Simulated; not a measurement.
Level of theory: DFT PBE, scalar-relativistic, plane waves, PAW. Settings: cutoff 420 eV, Γ-centred meshes spaced at most about 0.3 Å⁻¹, and about 0.25 Å⁻¹ or finer for metals (2π included), Gaussian smearing. No spin polarisation.

Temperature and zero-point effects are left out.

Two relaxed structures of Ga₂PtS₄:

A. Space group I4/mmm (No. 139), tetragonal, a = 7.797 Å, c = 6.662 Å. Ga has 4 S at 2.29 Å; around Pt lie 4 S at 2.33 Å; around S lie 2 Ga at 2.29 Å and 1 Pt at 2.33 Å.

B. Space group P-3m1 (No. 164), trigonal, a = 3.607 Å, c = 15.524 Å. Around Ga lie 3 S at 2.35 Å and 1 Ga at 2.47 Å; around Pt lie 6 S at 2.41 Å; S on its first site has 3 Pt at 2.41 Å; S on its second site is surrounded by 3 Ga at 2.35 Å.

**Question.** Which is lower in energy, and by how much?

**Answer.** B is lower, by 142 meV/atom. A has space group I4/mmm (No. 139), 28.9 Å³/atom and no gap on its mesh; B has space group P-3m1 (No. 164), 25.0 Å³/atom and a gap of 1.54 eV. Counting S atoms around Ga and Pt (those within 1.25 times the shortest such distance or 1.15 times the sum of covalent radii), A has Ga 4, Pt 4 and B has Ga 3, Pt 6. Both come from invented guesses.

Weakly bound directions are ill-defined at this level, which has no dispersion term (P-3m1), and this can change margins and order among such cells. Spin–orbit coupling, which can matter for Pt, is left out. Kohn–Sham gaps at this level usually fall short of measured ones. Cells relaxed within their symmetry can be saddle points.
